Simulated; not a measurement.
Trial structures of GdSc2F3: starts and ends

The calculation used an electronic-structure code, DFT PBE, scalar-relativistic, plane waves, PAW. Settings: cutoff 420 eV, Γ-centred meshes spaced at most about 0.3 Å⁻¹, and about 0.25 Å⁻¹ or finer for metals (2π included), Gaussian smearing. Collinear spin in cells that started with moments and kept them past the coarse steps, no spin elsewhere.

Each guess was relaxed in cell and atoms at zero pressure, within the symmetry of its start. These are static total energies at zero pressure. Coordination counts F atoms around Gd and Sc (those within 1.25 times the shortest such distance or 1.15 times the sum of covalent radii; a plus sign parts nearer from farther groups; the shortest distance is added where it is long for a bond).

```
guess     made from  start group  V start (Å³/atom)  end group  V end (Å³/atom)   coordination at the end  gap on mesh (eV)  largest moment (μB)  E over the lowest end (meV/atom)
    1   random cell       P6/mmm               20.1     P6/mmm             23.1                Gd 2, Sc 2                 0                  6.5                               268
    2  CsCu3O2 type        P-3m1               19.0          ?                ?                         ?                 ?                    ?                                 ?
    3   random cell       P6/mmm               16.9     P6/mmm             22.2                Gd 2, Sc 2                 0                  6.7                                 0
    4   random cell       P6/mmm               18.8     P6/mmm             23.9  Gd 2+12 from 5.0 Å, Sc 1                 0                  7.4                              1215
```

Guess 2 as it starts:

```
Gd Sc F
1.0
     4.95541    0.00000    0.00000
    -2.47771    4.29151    0.00000
     0.00000    0.00000    5.35193
Gd Sc F
1 2 3
Cartesian
  0.0000 0.0000 2.6760
  2.4777 1.4305 4.2877
  0.0000 2.8610 1.0642
  1.2389 2.1458 0.0000
  -1.2389 2.1458 0.0000
  2.4777 0.0000 0.0000
```

Problem. Predict the end of this guess and its energy over the lowest end.

Solution. It ends in space group P-3m1 (No. 164), with a = 5.512 Å, c = 5.441 Å, 23.9 Å³/atom and no gap, with moments up to 7.7 μB. It lies 297 meV/atom over the lowest end, above guess 1 and below guess 4. Counting F atoms around Gd and Sc, this end has Gd 12 from 3.9 Å, Sc 3 and the lowest (guess 3) has Gd 2, Sc 2.

```xyz
6
Lattice="5.5125 0.0000 0.0000 -2.7562 4.7740 0.0000 0.0000 0.0000 5.4409" Properties=species:S:1:pos:R:3 pbc="T T T"
Gd    0.0000    0.0000    2.7205
Sc    2.7562    1.5913    4.1875
Sc    0.0000    3.1826    1.2534
F     1.3781    2.3870    0.0000
F    -1.3781    2.3870    0.0000
F     2.7562    0.0000    0.0000
```

Energies over the elements count from the elements' standard structures at the same level (F₂ as a molecule), with no fitted energy shifts.

Problem. Is the lowest end bound against the elements?

Solution. Yes: its formation energy is −2.25 eV/atom. A negative formation energy is needed for stability but isn't enough: competing phases decide.

In such compounds of Gd a zero gap at this level may well be an artefact, since no Hubbard U is applied. The magnetic state reached may not be the lowest. Cells relaxed within their symmetry can be saddle points. A lower structure may well exist outside this small set. Some types were kept out of the candidates beforehand, so the set may lack a known form.

Timing: 4 of the runs behind this (PBE cell relaxation; inputs of 6 atoms) took 2.9 to 7.4 min of wall time each, on one thread of Intel Xeon Platinum 8259CL (Skylake/Cascade Lake). Launch command: `dft run input.yaml --threads 1 --pin off --max-ram 2560MiB --backend cpu --events-out ev --progress --plain --runs-dir out`. The hosts were shared, and the program was a development build.
